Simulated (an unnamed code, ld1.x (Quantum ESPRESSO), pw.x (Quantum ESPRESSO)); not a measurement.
From atom to crystal: TM potential for Cd (Z = 48)

```json
{
 "Element": "cadmium (Cd)",
 "Generator": "ld1.x (Quantum ESPRESSO) 7.5",
 "Type": "norm-conserving Troullier–Martins (Kleinman–Bylander form)",
 "Functional": "PBE",
 "Relativity": "scalar-relativistic",
 "Frozen core": "[Kr]",
 "Valence charge": "12",
 "Reference configuration": "4d10 5s0 5p0 (charge +2)",
 "Partial waves": "5p (bound, empty): rc 2.60 bohr; 4d (bound): rc 1.25 bohr; 5s (bound, empty): rc 1.90 bohr",
 "Local potential": "the s channel",
 "Core correction": "Bessel-smoothed model core inside 1.05 bohr"
}
```

Atomic tests: cutoffs needed: 90 Ry and 140 Ry (the cutoffs (Ry, on a coarse ladder) from which the occupation-weighted sum of valence levels, in a spherical-Bessel basis at the reference potential, stays within 10 and 1 mRy of its value at 400 Ry); ghost test: no extra level below or beside the all-electron valence levels (p, d, s, f tested) (spherical-Bessel basis up to 400 Ry, 20 bohr box); largest excitation error: -297 meV (all-electron minus pseudo) for 4d9 5s2 5p0, out of 7 test configurations.

Crystal test: diamond Cd in pw.x 7.5, no spin, 8³ k-points, Fermi–Dirac smearing 0.01 Ry, cutoffs 170/680 Ry. The lattice is a test structure that the element need not adopt, and mesh and smearing are coarse.

pw.x input:

```
&control
  calculation='scf', prefix='x', pseudo_dir='./', outdir='./tmp', tstress=.true., disk_io='none'
/
&system
  ibrav=0, nat=2, ntyp=1, ecutwfc=170, ecutrho=680, nbnd=21,
  occupations='smearing', smearing='fd', degauss=0.01
/
&electrons
  conv_thr=1e-09, mixing_beta=0.4, electron_maxstep=70
/
ATOMIC_SPECIES
Cd 1.0 Cd.UPF
CELL_PARAMETERS angstrom
  0.00000000 3.34707549 3.34707549
  3.34707549 0.00000000 3.34707549
  3.34707549 3.34707549 0.00000000
ATOMIC_POSITIONS crystal
Cd 0.0000 0.0000 0.0000
Cd 0.2500 0.2500 0.2500
K_POINTS automatic
8 8 8 0 0 0
```

```bash
pw.x < Cd.scf.in > Cd.scf.out
```

Q: How does the run end?

A: It converges; the pressure is 0.38 GPa against 0.03 GPa from all-electron LAPW. This is a poor potential for the solid. The log shows:

```
     scf convergence threshold =      1.0E-09
     Exchange-correlation= PBE
     number of k points=    29  Fermi-Dirac smearing, width (Ry)=  0.0100
     iteration #  1     ecut=   170.00 Ry     beta= 0.40
     total energy              =    -223.97961685 Ry
     estimated scf accuracy    <      37.89058065 Ry
     iteration #  2     ecut=   170.00 Ry     beta= 0.40
     total energy              =    -237.84730787 Ry
     estimated scf accuracy    <       2.37394881 Ry
     iteration #  3     ecut=   170.00 Ry     beta= 0.40
     total energy              =    -237.81031138 Ry
     estimated scf accuracy    <       0.48588552 Ry
     iteration #  4     ecut=   170.00 Ry     beta= 0.40
     total energy              =    -237.73885818 Ry
     estimated scf accuracy    <       0.13409429 Ry
     [... 4 iterations left out ...]
     iteration #  9     ecut=   170.00 Ry     beta= 0.40
     total energy              =    -237.78131914 Ry
     estimated scf accuracy    <       0.00000326 Ry
     iteration # 10     ecut=   170.00 Ry     beta= 0.40
     total energy              =    -237.78132006 Ry
     estimated scf accuracy    <       0.00000012 Ry
     iteration # 11     ecut=   170.00 Ry     beta= 0.40
     total energy              =    -237.78132009 Ry
     estimated scf accuracy    <          3.0E-09 Ry
     iteration # 12     ecut=   170.00 Ry     beta= 0.40
     the Fermi energy is     5.1088 ev
!    total energy              =    -237.78132009 Ry
     estimated scf accuracy    <          5.2E-10 Ry
     smearing contrib. (-TS)   =      -0.00479944 Ry
     The total energy is F=E-TS. E is the sum of the following terms:
     one-electron contribution =     -94.07620584 Ry
     hartree contribution      =      66.04225496 Ry
     xc contribution           =     -87.10351029 Ry
     ewald contribution        =    -122.63905948 Ry
     convergence has been achieved in  12 iterations
          total   stress  (Ry/bohr**3)                   (kbar)     P=        3.75
     Message from routine punch:
     Nothing written, as per user request (disk_io='none')
```

Run time: one of the runs behind this took 1.5 s on one thread of Arm Neoverse V1. The machine was shared with other jobs, which can slow a run.
